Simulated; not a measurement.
**A defect in a wire: V wire along [100], 3 atoms a period, Co in place of one V**

Aim: how much does this defect scatter, and at which energies?

Main program and level: unnamed code; DFT PBE, plane waves, PAW; relaxation of a wire's period, in the first sound run; inputs show where later runs differ.

## (1) Starting point

The cell holds 3 atoms: 3 V. Cell: a = 9.790 Å, b = 8.295 Å, c = 2.990 Å, α = 90.0°, β = 90.0°, γ = 90.0°. Vacuum lies along a and b. The structure's axis is c.

## (2) Relaxing the period

Band widths follow the bond lengths, so the wire is relaxed first. The atoms and the third cell vector are free; the box across stays fixed as vacuum. Moments are seeded so that a magnetic state can form if it lies lower. A Fermi-Dirac smearing is set since the result may be a metal. The pressure printed is a third of the stress's trace over the whole box, vacuum included; only the stress along the axis is relaxed.

input.yaml

```yaml
crystal:
  lattice:
    - [9.79, 0.0, 0.0]
    - [0.0, 8.295, 0.0]
    - [0.0, 0.0, 2.99]
  atoms:
    - { symbol: V, position: [0.5, 0.409885473, 0.0], spin: 2.4 }
    - { symbol: V, position: [0.347293156, 0.590114527, 0.5], spin: 2.4 }
    - { symbol: V, position: [0.652706844, 0.590114527, 0.5], spin: 2.4 }
magnetization:
  spin_polarized: true
kpoints:
  mp_grid: { grid: [1, 1, 27] }
scf:
  occupations: { method: fermi_dirac, width: 0.05 }
hamiltonian:
  xc: pbe
relax:
  cell: { fix: [a, b, alpha, beta, gamma] }
  max_steps: 60
```

Run with:

```sh
$ dft run input.yaml --threads 8 --pin off --max-ram 16384MiB --backend cpu --events-out ev --progress --plain --runs-dir out
```

Numbers of over 12 decimals in the logs are rounded to 6 here.

Log:

```text
Engine: dft, aarch64-unknown-linux-gnu
Pseudopotentials: kind: paw
Pseudopotential: V, paw, valence charge 13, recommended cutoff 420 eV (normal), V.paw
Functional definition: PBE
  parameter kappa = 0.804
  parameter beta = 0.066725
  exchange = pbe_x(kappa = kappa, mu = beta*pi^2/3)
  correlation = pbe_c(beta = beta)
Crystal: 3 atoms, lattice volume = 242.812 Å³
Basis set: ecut = 420 eV, 4679 PW (Γ), exchange–correlation on 144×120×40 points (8 copies of the dense FFT grid, shifted against one another)
Bands: 28, of which v1, the nominal top of the filled ones, is band 20 counted from 1 (19 counted from 0)
Symmetry: 4 space group operations
Space group: Pmm2 (ITA 25), of the structure as read, at distance tolerance 6.2e-5 Å
Magnetic group: BNS 25.57 (UNI 155), of the structure as read, at distance tolerance 6.2e-5 Å
k-points: 14 of 27
Non-local potential: V, projectors of the file, l = 0: 3, l = 1: 2, l = 2: 3, l = 3: 1
PAW form: soft (Blöchl's): semilocal exchange-correlation on the pseudo side does not see the compensation charge
PAW one-centre angular grid: V, 590 points (default); XC on 64 Gauss nodes
Initial density: superposition of atomic densities (neutral atoms: chi_scale 0, normalization atom)
Starting moments: Σ|m| = 7.2 μB on 3 of 3 sites
Initial wavefunctions: pseudopotential atomic-orbital guess
Functional: x = pbe(κ = 0.804, μ = 0.219515), c = pbe(β = 0.066725)
SCF iter   1: F=—  HF=-8729.164033 eV  |F-HF|=—  |Δ(HF+E_count)|=         —  Δρ=2.67e-2 (↑1.73e-2 ↓2.67e-2)  dr2=1.39e1  dr2_m=4.74e-1  M=6.109 μB ∫|m|=6.117 μB  β_m=0.30  ethr=3.10e-3  ⟨swp⟩=7.1  Hψ=3329  notcnv=0
Mixer restart at iter 1: flushing history
preconditioner: auto → LDOS  [metal: Δε(μ)=0.005 eV  Ē_g=3.252 eV  σ=0.050 eV  W_gap=0.03  n_scr=26 (ndim 8)  ℏωp=9.2 eV  f_vac=0.537  D(μ)=7.46/eV (n_scr^D=50)]
spin=Collinear: LDOS preconditioning applied to the charge; magnetization (m = ρ↑ − ρ↓) channel mixes plain (no charge-response kernel on spin).
SCF iter   2: F=—  HF=-8728.171455 eV  |F-HF|=—  |Δ(HF+E_count)|=   9.93e-1  Δρ=1.75e-2 (↑1.17e-2 ↓1.75e-2)  dr2=3.38e0  dr2_m=3.04e-1  M=6.259 μB ∫|m|=6.268 μB  β_m=0.45  ethr=3.10e-3  ⟨swp⟩=2.9  Hψ=1496  notcnv=0  defer=30
SCF iter   3: F=—  HF=-8728.657109 eV  |F-HF|=—  |Δ(HF+E_count)|=   4.86e-1  Δρ=1.08e-2 (↑1.08e-2 ↓6.46e-3)  dr2=1.71e-1  dr2_m=1.41e-1  M=6.528 μB ∫|m|=6.537 μB  β_m=0.61  ethr=3.10e-3  ⟨swp⟩=3.0  Hψ=1582  notcnv=0  defer=30
SCF iter   4: F=—  HF=-8730.005210 eV  |F-HF|=—  |Δ(HF+E_count)|=         —  Δρ=3.58e-2 (↑3.58e-2 ↓3.42e-2)  dr2=9.32e-2  dr2_m=2.69e0  M=4.440 μB ∫|m|=5.323 μB  β_m=1.00  ethr=4.39e-4  ⟨swp⟩=2.9  Hψ=1418  notcnv=0  defer=15  κ⁻¹=4.6e-3(r=2)
SCF iter   5: F=—  HF=-8729.700022 eV  |F-HF|=—  |Δ(HF+E_count)|=   3.05e-1  Δρ=2.01e-2 (↑1.41e-2 ↓2.01e-2)  dr2=2.20e-1  dr2_m=6.31e-1  M=4.023 μB ∫|m|=6.789 μB  β_m=0.61  ethr=1.28e-4  ⟨swp⟩=4.2  Hψ=2084  notcnv=0  defer=15
SCF iter   6: F=—  HF=-8729.723593 eV  |F-HF|=—  |Δ(HF+E_count)|=   2.36e-2  Δρ=1.05e-2 (↑9.23e-3 ↓1.05e-2)  dr2=4.29e-2  dr2_m=2.11e-1  M=3.929 μB ∫|m|=7.269 μB  β_m=0.81  ethr=1.28e-4  ⟨swp⟩=3.6  Hψ=1887  notcnv=0  defer=12
SCF iter   7: F=—  HF=-8729.761782 eV  |F-HF|=—  |Δ(HF+E_count)|=   3.82e-2  Δρ=4.20e-3 (↑2.41e-3 ↓4.20e-3)  dr2=4.41e-2  dr2_m=1.49e-2  M=3.735 μB ∫|m|=7.912 μB  β_m=0.74  ethr=1.10e-4  ⟨swp⟩=4.6  Hψ=1849  notcnv=0  defer=12
SCF iter   8: F=—  HF=-8729.753164 eV  |F-HF|=—  |Δ(HF+E_count)|=   8.62e-3  Δρ=1.54e-3 (↑1.18e-3 ↓1.54e-3)  dr2=3.38e-3  dr2_m=3.38e-3  M=3.669 μB ∫|m|=7.943 μB  β_m=0.78  ethr=1.10e-4  ⟨swp⟩=3.2  Hψ=1644  notcnv=0  defer=14
SCF iter   9: F=—  HF=-8729.755019 eV  |F-HF|=—  |Δ(HF+E_count)|=   1.85e-3  Δρ=3.97e-4 (↑3.47e-4 ↓3.97e-4)  dr2=4.91e-4  dr2_m=2.55e-4  M=3.655 μB ∫|m|=7.907 μB  β_m=0.89  ethr=8.67e-6  ⟨swp⟩=2.1  Hψ=1377  notcnv=0  defer=16
SCF iter  10: F=—  HF=-8729.755748 eV  |F-HF|=—  |Δ(HF+E_count)|=   7.29e-4  Δρ=1.59e-4 (↑1.48e-4 ↓1.59e-4)  dr2=1.02e-4  dr2_m=2.88e-5  M=3.633 μB ∫|m|=7.927 μB  β_m=0.86  ethr=1.26e-6  ⟨swp⟩=2.1  Hψ=1342  notcnv=0  defer=16
SCF iter  11: F=—  HF=-8729.755779 eV  |F-HF|=—  |Δ(HF+E_count)|=   3.11e-5  Δρ=8.28e-5 (↑6.36e-5 ↓8.28e-5)  dr2=1.56e-5  dr2_m=9.34e-6  M=3.629 μB ∫|m|=7.931 μB  β_m=0.93  ethr=2.61e-7  ⟨swp⟩=2.3  Hψ=1251  notcnv=0  defer=16
SCF iter  12: F=—  HF=-8729.755781 eV  |F-HF|=—  |Δ(HF+E_count)|=   1.95e-6  Δρ=4.37e-5 (↑2.86e-5 ↓4.37e-5)  dr2=7.58e-6  dr2_m=1.94e-6  M=3.629 μB ∫|m|=7.926 μB  β_m=0.85  ethr=3.99e-8  ⟨swp⟩=2.7  Hψ=1453  notcnv=0  defer=16
SCF iter  13: F=—  HF=-8729.755782 eV  |F-HF|=—  |Δ(HF+E_count)|=   1.11e-6  Δρ=1.72e-5 (↑1.58e-5 ↓1.72e-5)  dr2=7.40e-7  dr2_m=4.82e-7  M=3.629 μB ∫|m|=7.927 μB  β_m=0.86  ethr=1.94e-8  ⟨swp⟩=2.0  Hψ=999  notcnv=0  defer=16
SCF iter  14: F=—  HF=-8729.755782 eV  |F-HF|=—  |Δ(HF+E_count)|=   3.29e-7  Δρ=4.99e-6 (↑4.64e-6 ↓4.99e-6)  dr2=1.38e-7  dr2_m=3.51e-8  M=3.629 μB ∫|m|=7.928 μB  β_m=0.91  ethr=1.90e-9  ⟨swp⟩=2.2  Hψ=1245  notcnv=0  defer=16
SCF iter  15: F=—  HF=-8729.755782 eV  |F-HF|=—  |Δ(HF+E_count)|=   3.14e-8  Δρ=2.13e-6 (↑2.13e-6 ↓1.83e-6)  dr2=1.66e-8  dr2_m=5.13e-9  M=3.629 μB ∫|m|=7.928 μB  β_m=0.95  ethr=3.55e-10  ⟨swp⟩=2.2  Hψ=1165  notcnv=0  defer=16
SCF iter  16: F=-8729.755782 eV  HF=-8729.755782 eV  |F-HF|=4.22e-9  |Δ(HF+E_count)|=   9.36e-9  Δρ=9.93e-7 (↑5.84e-7 ↓9.93e-7)  dr2=5.42e-9  dr2_m=4.20e-10  M=3.629 μB ∫|m|=7.928 μB  ethr=4.26e-11  ⟨swp⟩=2.0  Hψ=2556  notcnv=0
SCF 1 converged in 16 iterations: F = -8729.755782 eV  dr2 = 5.42e-9
  greatest PAW one-centre occupation: 1.000 electrons in one spin orbital (limit 2), on the V atom at site 0 (counted from 0), in its partial waves of l = 0
relax step   1: F+E_penalty+E_count = -8729.75578236 eV  Δ(F+E_penalty+E_count) = +0.000e0 eV  max|allowed force component| = 1.467e0 eV/Å  Δτ_max = 0.0000 Å  P = -2.733 GPa  Ω = 242.812 Å³  fix = [a, b, alpha, beta, gamma]  reactions: a -2.792, b -1.202 GPa  (16 SCF iters, dr2 threshold 1.00e-7 eV, accepted)
Crystal: 3 atoms, lattice volume = 236.129 Å³
Basis set: ecut = 420 eV, 4571 PW (Γ), exchange–correlation on 144×120×40 points (8 copies of the dense FFT grid, shifted against one another)
Initial density: handed on by an earlier stage of this run
Starting moments: Σ|m| = 7.2 μB on 3 of 3 sites; this step starts from the density that it was given
Initial wavefunctions: those handed on with the density
iter 1 solved again at ethr=1.92e-3 eV; its pass at ethr=3.10e-3 eV (dr2=7.50e-1 eV) is discarded
[...]
relax step   4: F+E_penalty+E_count = -8730.63102843 eV  Δ(F+E_penalty+E_count) = -1.823e-1 eV  max|allowed force component| = 1.366e0 eV/Å  Δτ_max = 0.1950 Å  P = +2.260 GPa  Ω = 215.914 Å³  energy of the carried Pulay correction = +1.827e-3 eV  fix = [a, b, alpha, beta, gamma]  reactions: a +2.024, b +1.124 GPa  (17 SCF iters, dr2 threshold 3.00e-7 eV, accepted)
[...]
relax step   5: F+E_penalty+E_count = -8730.76758533 eV  Δ(F+E_penalty+E_count) = -1.366e-1 eV  max|allowed force component| = 6.564e-1 eV/Å  Δτ_max = 0.0638 Å  P = -0.365 GPa  Ω = 223.198 Å³  energy of the carried Pulay correction = +1.311e-3 eV  fix = [a, b, alpha, beta, gamma]  reactions: a -0.918, b -0.789 GPa  (18 SCF iters, dr2 threshold 3.00e-7 eV, accepted)
[...]
relax step   6: F+E_penalty+E_count = -8730.79587461 eV  Δ(F+E_penalty+E_count) = -2.829e-2 eV  max|allowed force component| = 2.633e-1 eV/Å  Δτ_max = 0.0442 Å  P = -0.012 GPa  Ω = 231.688 Å³  energy of the carried Pulay correction = +7.303e-4 eV  fix = [a, b, alpha, beta, gamma]  reactions: a +0.272, b +0.207 GPa  (17 SCF iters, dr2 threshold 3.00e-7 eV, accepted)
[...]
relax step   7: F+E_penalty+E_count = -8730.80624844 eV  Δ(F+E_penalty+E_count) = -1.037e-2 eV  max|allowed force component| = 3.282e-2 eV/Å  Δτ_max = 0.0149 Å  P = -0.069 GPa  Ω = 228.389 Å³  energy of the carried Pulay correction = +9.535e-4 eV  fix = [a, b, alpha, beta, gamma]  reactions: a -0.053, b -0.094 GPa  (15 SCF iters, dr2 threshold 3.00e-7 eV, accepted)
[...]
relax step   8: F+E_penalty+E_count = -8730.80633611 eV  Δ(F+E_penalty+E_count) = -8.768e-5 eV  max|allowed force component| = 6.783e-3 eV/Å  Δτ_max = 0.0009 Å  P = -0.028 GPa  Ω = 228.179 Å³  energy of the carried Pulay correction = +9.679e-4 eV  fix = [a, b, alpha, beta, gamma]  reactions: a -0.024, b -0.058 GPa  (9 SCF iters, dr2 threshold 6.73e-8 eV, accepted)
Initial wavefunctions: pseudopotential atomic-orbital guess (no wavefunctions were taken with the density)
iter 1 solved again at ethr=1.09e-6 eV; its pass at ethr=3.10e-3 eV (dr2=4.26e-4 eV) is discarded
SCF iter   1: F=—  HF=-8730.805012 eV  |F-HF|=—  |Δ(HF+E_count)|=         —  Δρ=3.89e-5 (↑3.89e-5 ↓3.89e-5)  dr2=8.45e-6  dr2_m=2.88e-11  M=-0.000 μB ∫|m|=0.000 μB  β_m=0.65  ethr=1.09e-6  ⟨swp⟩=3.8  Hψ=5438  notcnv=0
preconditioner: auto → LDOS  [metal: Δε(μ)=0.010 eV  Ē_g=2.890 eV  σ=0.050 eV  W_gap=0.05  n_scr=10 (ndim 8)  ℏωp=9.5 eV  f_vac=0.621  D(μ)=4.14/eV (n_scr^D=20)]
spin=Collinear: LDOS preconditioning applied to the charge; magnetization (m = ρ↑ − ρ↓) channel mixes plain (no charge-response kernel on spin).
SCF iter   2: F=—  HF=-8730.805064 eV  |F-HF|=—  |Δ(HF+E_count)|=   5.18e-5  Δρ=1.81e-5 (↑1.81e-5 ↓1.81e-5)  dr2=2.09e-6  dr2_m=1.92e-11  M=-0.000 μB ∫|m|=0.000 μB  β_m=0.58  ethr=2.17e-8  ⟨swp⟩=2.4  Hψ=1222  notcnv=0
SCF iter   3: F=—  HF=-8730.805065 eV  |F-HF|=—  |Δ(HF+E_count)|=   8.26e-7  Δρ=6.13e-6 (↑6.12e-6 ↓6.13e-6)  dr2=3.54e-7  dr2_m=1.18e-11  M=-0.000 μB ∫|m|=0.000 μB  β_m=0.57  ethr=5.35e-9  ⟨swp⟩=2.0  Hψ=970  notcnv=0
SCF iter   4: F=—  HF=-8730.805065 eV  |F-HF|=—  |Δ(HF+E_count)|=   4.27e-7  Δρ=3.73e-6 (↑3.72e-6 ↓3.73e-6)  dr2=1.10e-7  dr2_m=7.99e-12  M=-0.000 μB ∫|m|=0.000 μB  β_m=0.74  ethr=9.08e-10  ⟨swp⟩=2.0  Hψ=988  notcnv=0
SCF iter   5: F=—  HF=-8730.805065 eV  |F-HF|=—  |Δ(HF+E_count)|=   1.45e-7  Δρ=7.75e-7 (↑7.75e-7 ↓7.66e-7)  dr2=1.01e-8  dr2_m=3.21e-12  M=-0.000 μB ∫|m|=0.000 μB  β_m=0.77  ethr=2.82e-10  ⟨swp⟩=2.0  Hψ=1004  notcnv=0
SCF iter   6: F=—  HF=-8730.805065 eV  |F-HF|=—  |Δ(HF+E_count)|=   5.85e-9  Δρ=4.81e-7 (↑4.52e-7 ↓4.81e-7)  dr2=1.85e-9  dr2_m=1.60e-12  M=-0.000 μB ∫|m|=0.000 μB  β_m=0.69  ethr=2.59e-11  ⟨swp⟩=2.9  Hψ=1537  notcnv=0
SCF iter   7: F=—  HF=-8730.805065 eV  |F-HF|=—  |Δ(HF+E_count)|=   4.90e-9  Δρ=1.47e-7 (↑1.45e-7 ↓1.47e-7)  dr2=1.92e-10  dr2_m=1.19e-12  M=-0.000 μB ∫|m|=0.000 μB  β_m=0.85  ethr=4.73e-12  ⟨swp⟩=2.0  Hψ=1008  notcnv=0
SCF iter   8: F=—  HF=-8730.805065 eV  |F-HF|=—  |Δ(HF+E_count)|=  4.00e-10  Δρ=3.96e-8 (↑3.96e-8 ↓3.56e-8)  dr2=1.33e-11  dr2_m=4.56e-13  M=-0.000 μB ∫|m|=0.000 μB  β_m=0.88  ethr=1.00e-12  ⟨swp⟩=2.0  Hψ=995  notcnv=0
SCF iter   9: F=-8730.805065 eV  HF=-8730.805065 eV  |F-HF|=9.09e-12  |Δ(HF+E_count)|=  2.18e-11  Δρ=2.34e-8 (↑1.72e-8 ↓2.34e-8)  dr2=4.76e-12  dr2_m=1.17e-13  M=-0.000 μB ∫|m|=0.000 μB  ethr=1.00e-12  ⟨swp⟩=4.9  Hψ=3010  notcnv=0
the starting moments were not kept: the SCF closed with an absolute magnetisation of 5.6e-5 μB, where they sum to 7.2 μB in size (3 sites). That is at most 0.1 of that sum.
SCF 9 converged in 9 iterations: F = -8730.805065 eV  dr2 = 4.76e-12
relax step   9: F+E_penalty+E_count = -8730.80506547 eV  Δ(F+E_penalty+E_count) = +1.271e-3 eV  max|allowed force component| = 5.977e-3 eV/Å  Δτ_max = 0.0000 Å  P = -0.025 GPa  Ω = 228.179 Å³  fix = [a, b, alpha, beta, gamma]  reactions: a -0.021, b -0.052 GPa  stress off target by 4.72e-4 GPa on what of the cell is left free  SCF on the basis re-selected at this cell (its energy is not comparable with the rows above)  (9 SCF iters)
basis re-selected at this cell: Δ(F+E_penalty+E_count) = +1.271e-3 eV, ΔP = +0.004 GPa vs the last step (what re-selecting the basis moved, of the pressure what is left beyond the Pulay correction that the steps carried, after the strain that the cell walked since its last selection, with what the two solves' SCF thresholds leave and, on support functions, any second-order correction that the steps lacked; it is no m [...]
SCF converged after 9 iterations
Magnetization: -0.0001 μB (19.5000 up, 19.5000 down)
Absolute magnetization: 0.0001 μB (∫|ρ↑−ρ↓|, with the PAW one-centre terms)
Spin contamination: 0.0000 ħ² per cell (⟨S²⟩ above its minimum at these occupations)
Per-site moments (μB) at R_I (Å): [(-1.2772611679869131e-6, 0.972995), (-6.007852373227908e-6, 0.863295), (-6.007852373381132e-6, 0.863295)]
Free energy (F): -8730.805065 eV
Harris-Foulkes:  -8730.805065 eV  (|F-HF|=9.09e-12)
Internal energy: -8730.772308 eV  (E = F + TS)
E sigma→0 (E₀):  -8730.788687 eV
Entropy (-TS):   -0.032757 eV (-10.919 meV/atom)
Fermi energy:    0.200547 eV
--- Per-component energies (eV) ---
  E_band       = -1072.819571
  E_kinetic    = 1007.234655
  E_local      = -12601.114455  (includes V_loc(G=0)·N_el)
  E_nonlocal   = -122.797564
  E_hartree    = 5868.507097
  E_xc         = -384.668457
  E_vxc        = -486.985396  (∫ρ·V_xc dr)
  E_paw        = -3346.062623  (= ΣΔE_a)
  E_vpaw       = -606.171874  (= ΣTr[D̂ρ^β])
  E_aug_tail   = 0.000790  (compensation charges beyond the density's cutoff)
  E_ewald      = 848.128249
  E_smearing   = -0.032757  (= −TS)
  E_closure    = 0.000000  (closes the sum)
  Σ components = -8730.805065   (vs F -8730.805065, Δ=0.00e0)
--- Forces (eV/Å), atoms counted from 1 ---
  atom   1  V      0.00000000     0.00007177     0.00000000
  atom   2  V      0.00597720    -0.00003306     0.00000000
  atom   3  V     -0.00597720    -0.00003306     0.00000000
  max |Σ_I F_I| component: 5.65e-6 eV/Å
--- Stress (GPa, compression-positive) ---
       -0.020799       0.000000       0.000000
        0.000000      -0.052379       0.000000
        0.000000       0.000000      -0.000472
  P = ⅓ Tr σ = -0.0246 GPa (-0.246 kbar)
--- Relaxed structure (8 steps of the walk, 8 accepted, 1 SCFs on fresh bases) ---
  F+E_penalty+E_count = -8730.80506547 eV   max|allowed force component| = 5.977e-3 eV/Å   (the final SCF, on the basis selected at the relaxed cell)
  cell:  # Å, volume = 228.1787 Å³
    - [9.79, 0.0, 0.0]
    - [0.0, 8.295, 0.0]
    - [0.0, 0.0, 2.809804]
  atoms:
    - { symbol: V, position: [0.5, 0.403087, 0.0] }
    - { symbol: V, position: [0.393114, 0.593514, 0.500000] }
    - { symbol: V, position: [0.606886, 0.593514, 0.500000] }
```

Elapsed: 35 s, on 8 threads of Arm Neoverse V2, shared host; peak memory 0.72 GiB; 4.3 min of CPU time.

The steps of the relaxation:

```tsv
step	energy less that of the first step (eV)	largest force component (eV/Å)	pressure (GPa)	volume (Å³)
1	0.0000	1.4673	-2.73	242.81
2	-0.5946	0.6366	-1.47	236.13
3	-0.6929	1.1608	0.27	224.30
4	-0.8752	1.3657	2.26	215.91
5	-1.0118	0.6564	-0.36	223.20
6	-1.0401	0.2633	-0.01	231.69
7	-1.0505	0.0328	-0.07	228.39
8	-1.0506	0.0068	-0.03	228.18
9*	-1.0493	0.0060	-0.02	228.18
```

Relaxation steps marked * repeat the geometry before them on a plane-wave basis chosen anew for their cell, so energy and pressure can jump there.

Forces are held to the 4 operations that the run works with; a distortion that breaks them can't arise in this run.

```tsv
cell as run	before	after	change
c (Å)	2.990	2.810	-6.0 %
```

The atoms that moved most (Å, along periodic axes as changes of fractional coordinates times the final cell, across vacuum about the mean position):

```tsv
atom	dx	dy	dz	length
V2	0.449	0.028	0.000	0.449
V3	-0.449	0.028	0.000	0.449
V1	0.000	-0.056	0.000	0.056
```

Final coordinates:

```
V
1.0
     9.79000    0.00000    0.00000
     0.00000    8.29500    0.00000
     0.00000    0.00000    2.80980
V
3
Direct
  0.50000 0.40309 0.00000
  0.39311 0.59351 0.50000
  0.60689 0.59351 0.50000
```

Numbers from this step:

- energy at zero smearing: -8730.7887 eV
- cell length along the wire: 2.810 Å

The cell's length comes to 2.810 Å with no moment.

(Continued in part 2 of 3.)

[Logs are printed without paths, hosts, clocks, repeated set-up lines and the standing remarks that a program may print on its own settings, such as how far it seeks lower states.]

[Hosts, paths, dates, database ids (printed as entryN), source tags and the programs' standing remarks are cut or masked in the printed files.]
